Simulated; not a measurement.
## CaC2-type PaC2

Method: PBEsol, scalar-relativistic; collinear spin; PAW, 420 eV, 12×12×12 k-mesh, Gaussian smearing of 0.05 eV; PAW files: the program's generated set soft_2.

```
CELL_PARAMETERS angstrom
-1.78612 1.78612 3.03968
1.78612 -1.78612 3.03968
1.78612 1.78612 -3.03968
ATOMIC_POSITIONS crystal
Pa 0.00000 0.00000 0.00000
C 0.38786 0.38786 0.00000
C 0.61214 0.61214 0.00000
```

The structure was built from a prototype; whether the compound forms in it isn't claimed.

Magnetic state: non-magnetic, site spin moments none.

The run above is the reference. The same cell was run again with other input settings; several of them aren't fit for production, so the rows show the settings' effect and aren't properties of the material.

| keys changed | outcome | ΔE (meV/atom) | P (GPa) | gap on the mesh (eV) | cell moment (μB) | largest force component (eV/Å) | SCF iterations | rough core-seconds | new warnings |
| --- | --- | --- | --- | --- | --- | --- | --- | --- | --- |
| none (reference) | converged | 0.0 | 0.0 | metal | 0.00 | 0.009 | – | – | – |

ΔE is the energy with the smearing extrapolated to zero. It is left out where the change alters the Hamiltonian or the spin treatment. The varied runs start from atomic densities (corrected by the program's trained start where that serves), with the default search for lower states unless a row changes it.

Task: What happens with these changes: kpoints.mp_grid.grid: [12, 12, 12] → [15, 15, 15]?

Result: outcome converged, ΔE (meV/atom) 0.0, P (GPa) 0.0, gap on the mesh (eV) metal, cell moment (μB) 0.00, largest force component (eV/Å) 0.019, SCF iterations 10, rough core-seconds 40.

Task: What happens with these changes: hamiltonian.hubbard: {"sites": [{"species": "Pa", "l": "f", "u_eff": 3.0}], "double_counting": "fll"}?

Result: outcome converged, P (GPa) 1.5, gap on the mesh (eV) metal, cell moment (μB) 0.00, largest force component (eV/Å) 0.009, SCF iterations 22, rough core-seconds 60, new warnings filled band counts differ across k points.

1 further run (cut off, refused for memory, with changed atoms or starts, or in doubt) is left out.

Of the reference: For elements this heavy, spin–orbit coupling would shift levels and gaps; it isn't included here. The run wasn't fully tested for a lower electronic state. The starting moments died out; a magnetic state reached from other starts isn't excluded.
